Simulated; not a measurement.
# NaNbSe2: input and output

Input file of the program:

```yaml
crystal:
  lattice:
    - [1.765132, 3.057297, 0.0]
    - [-1.765132, 3.057297, 0.0]
    - [0.0, 0.0, 15.22859]
  atoms:
    - { symbol: Se, position: [0.3333, 0.3334, 0.142] }
    - { symbol: Se, position: [0.6666, 0.6667, 0.642] }
    - { symbol: Se, position: [0.3333, 0.3334, 0.358] }
    - { symbol: Se, position: [0.6667, 0.6667, 0.858] }
    - { symbol: Nb, position: [0.0, 0.0, 0.25], spin: 1, spin_axis: [0.0, 0.0, 1.0] }
    - { symbol: Nb, position: [0.0, 0.0, 0.75], spin: 1, spin_axis: [0.0, 0.0, 1.0] }
    - { symbol: Na, position: [0.0, 0.0, 0.0] }
    - { symbol: Na, position: [0.0, 0.0, 0.5] }
  symmetry: { tolerance: 0.0003 }
kpoints:
  mp_grid: { grid: [8, 8, 2], shift: [0, 0, 0] }
  band_path:
    path:
      - [0.0, 0.0, 0.0]
      - [0.49999989, -1.1e-07, 0.0]
      - [0.66666656, 0.33333323, 0.0]
      - [0.0, 0.0, 0.0]
      - [0.0, 0.0, 0.5]
      - [0.49999989, -1.1e-07, 0.5]
      - [0.66666656, 0.33333323, 0.5]
      - [0.0, 0.0, 0.5]
    npoints: 7
magnetization:
  noncollinear: true
  spin_orbit: true
scf:
  occupations: { method: fermi_dirac, width: 0.0632 }
  lower_state_search: "off"
  max_iter: 200
hamiltonian:
  pseudopotentials: { kind: paw_fr }
  xc: r2scan
basis:
  ecutwfc: 500
  fft_grid_basis: typed
output:
  forces: true
  stress: true
  eigenvalues: true
  bader: true
  populations: true
  elf: true
  write_potential: true
  volumetric_format: npy
  dos:
    e_range: [-12, 8]
    de: 0.05
    projected: { site_lists: { Na: [Na], Nb: [Nb], Se: [Se] } }
    method: { smearing: { sigma: 0.1, scheme: gaussian } }
checkpoint:
  read: saved_state
```

The saved state is an earlier solution for the same cell, perhaps on another mesh. The state carries no moments; the state need not be the lowest.

Excerpt of what it printed:

```
Warning: the atoms were moved onto the symmetric positions of the space group found under crystal.symmetry.tolerance 3.0e-4 (fractional; no operation is sought that the atoms, as they stand in a round, miss by more than twice it, and no atom is moved by as much as it), and the run uses the moved positions.
Pseudopotentials: kind: paw_fr
Pseudopotential: Se, paw_fr, valence charge 16, recommended cutoff 500 eV (meta_gga), Se.paw#standard-fr
Pseudopotential: Nb, paw_fr, valence charge 13, recommended cutoff 500 eV (meta_gga), Nb.paw#standard-fr
Pseudopotential: Na, paw_fr, valence charge 9, recommended cutoff 500 eV (meta_gga), Na.paw#standard-fr
Functional definition: r2SCAN
  exchange = r2scan_x(k0 = k0, k1 = k1, a1 = a1)
  correlation = r2scan_c
Crystal: 8 atoms, lattice volume = 164.363 Å³
Basis set: ecut = 500 eV, 4195 PW (Γ), exchange–correlation on 108×108×480 points (64 copies of the dense FFT grid, shifted against one another)
Bands: 130, of which v1, the nominal top of the filled ones, is band 108 counted from 1 (107 counted from 0)
Symmetry: 12 space group operations + 12 with time reversal
Magnetic group: BNS 194.270 (UNI 1500), of the structure as read, at distance tolerance 1.6e-3 Å
k-points: 20 of 128 (time reversal used)
Initial density: read from a saved state, or passed on in memory by an earlier SCF of this step, an earlier step, the calling program or the single point that the run made first
Starting moments: Σ|m| = 2 μB on 2 of 8 sites; this step starts from the density that it was given
Functional: x = r2scan, c = r2scan; τ floored in thin density (d = 2e-4 eV/Å³)
SCF iter   1: F=-34002.4794 eV  Δρ=5.30e-3  dr2=3.64e-3  dr2_τ=4.33e-3  dr2_m=6.09e-6  |M|=4.75e-6 ∫|m|=2.53e-3 μB
SCF iter   2: F=-34002.4847 eV  Δρ=3.80e-3  dr2=2.04e-3  dr2_τ=1.33e-3  dr2_m=4.74e-8  |M|=3.36e-6 ∫|m|=1.53e-3 μB  κ⁻¹=1.0e0(r=1)
SCF iter   3: F=-34002.4862 eV  Δρ=9.80e-4  dr2=2.96e-4  dr2_τ=8.94e-5  dr2_m=1.10e-8  |M|=2.24e-6 ∫|m|=1.06e-3 μB  κ⁻¹=1.1e-1(r=2)
SCF iter   4: F=-34002.4864 eV  Δρ=5.35e-4  dr2=1.60e-4  dr2_τ=2.24e-5  dr2_m=5.11e-9  |M|=1.60e-6 ∫|m|=7.48e-4 μB  κ⁻¹=5.7e-3(r=3)
SCF iter   5: F=-34002.4865 eV  Δρ=7.47e-5  dr2=8.31e-6  dr2_τ=1.02e-6  dr2_m=2.46e-9  |M|=1.15e-6 ∫|m|=5.29e-4 μB  κ⁻¹=4.4e-5(r=4)
SCF iter   6: F=-34002.4865 eV  Δρ=2.43e-5  dr2=1.11e-6  dr2_τ=3.22e-8  dr2_m=1.20e-9  |M|=7.77e-7 ∫|m|=3.75e-4 μB
SCF iter   7: F=-34002.4865 eV  Δρ=1.79e-5  dr2=5.27e-7  dr2_τ=7.54e-9  dr2_m=1.52e-9  |M|=5.73e-7 ∫|m|=3.08e-4 μB  κ⁻¹=1.0e0(r=1)
SCF iter   8: F=-34002.4865 eV  Δρ=1.22e-5  dr2=2.71e-7  dr2_τ=1.89e-9  dr2_m=1.58e-9  |M|=3.70e-7 ∫|m|=2.25e-4 μB  κ⁻¹=9.4e-2(r=2)
SCF iter   9: F=-34002.4865 eV  Δρ=3.57e-6  dr2=2.74e-8  dr2_τ=2.18e-10  dr2_m=8.47e-10  |M|=5.32e-8 ∫|m|=7.39e-5 μB  κ⁻¹=2.5e-2(r=3)
SCF iter  10: F=-34002.4865 eV  Δρ=2.41e-6  dr2=2.05e-9  dr2_τ=2.89e-10  dr2_m=2.45e-10  |M|=5.38e-8 ∫|m|=2.30e-5 μB  κ⁻¹=1.3e-3(r=4)
SCF iter  11: F=-34002.4865 eV  Δρ=8.22e-7  dr2=3.82e-10  dr2_τ=2.76e-11  dr2_m=2.00e-11  |M|=1.11e-8 ∫|m|=1.18e-5 μB
Magnetization: |M| = 0.0000 μB,  M = (+0.0000,  0.0000,  0.0000) μB
Absolute magnetization: 0.0000 μB (∫|m|, with the PAW one-centre terms)
  site 0: m = ( 0.0000, +0.0000,  0.0000) μB, |m| = 0.0000 μB  (R = 1.08 Å)
  site 1: m = ( 0.0000, +0.0000,  0.0000) μB, |m| = 0.0000 μB  (R = 1.08 Å)
  site 2: m = (+0.0000,  0.0000,  0.0000) μB, |m| = 0.0000 μB  (R = 1.08 Å)
  site 3: m = (+0.0000,  0.0000,  0.0000) μB, |m| = 0.0000 μB  (R = 1.08 Å)
  site 4: m = ( 0.0000,  0.0000, +0.0000) μB, |m| = 0.0000 μB  (R = 1.08 Å)
  site 5: m = (+0.0000, +0.0000, +0.0000) μB, |m| = 0.0000 μB  (R = 1.08 Å)
  site 6: m = ( 0.0000, +0.0000,  0.0000) μB, |m| = 0.0000 μB  (R = 1.23 Å)
  site 7: m = ( 0.0000,  0.0000,  0.0000) μB, |m| = 0.0000 μB  (R = 1.23 Å)
Free energy (F): -34002.4865 eV
Harris-Foulkes:  -34002.4865 eV  (|F-HF|=5.82e-10)
Internal energy: -34002.4864 eV  (E = F + TS)
E sigma→0 (E₀):  -34002.4864 eV
Entropy (-TS):   -0.0002 eV (-0.022 meV/atom)
Fermi energy:    11.1683 eV
--- Stress (GPa, compression-positive) ---
        1.3660       0.0000       0.0000
        0.0000       1.3660       0.0000
        0.0000       0.0000      -1.2849
  P = ⅓ Tr σ = 0.4824 GPa (4.824 kbar)
--- Löwdin populations: 8 sites ---
  site symbol       q [e]
     0     Se     16.3877
     1     Se     16.3877
     2     Se     16.3877
     3     Se     16.3877
     4     Nb     12.7183
     5     Nb     12.7183
     6     Na      8.3353
     7     Na      8.3353
  spilling = 0.0032 (of n_electrons = 108.0000)
--- Bader charges: 8 sites ---
  site symbol  charge [e]  shift [e]  m_x [muB]  m_y [muB]  m_z [muB]
     0     Se     -1.1044     0.0007     0.0000     0.0000     0.0000
     1     Se     -1.1044     0.0007     0.0000     0.0000     0.0000
     2     Se     -1.1044     0.0007     0.0000     0.0000     0.0000
     3     Se     -1.1044     0.0007     0.0000     0.0000     0.0000
     4     Nb      1.3651     0.0012     0.0000     0.0000     0.0000
     5     Nb      1.3651     0.0012     0.0000     0.0000     0.0000
     6     Na      0.8437     0.0002     0.0000     0.0000     0.0000
     7     Na      0.8437     0.0002     0.0000     0.0000     0.0000
```

Absolute energies hang on the potentials; compare differences alone.

Origin: a known structure type with other elements, at an estimated volume, so it need not be a known compound.

Cost: the run behind this (8 atoms in its input) took 3.5 min on 4 threads (processor not recorded). The program was a development build.
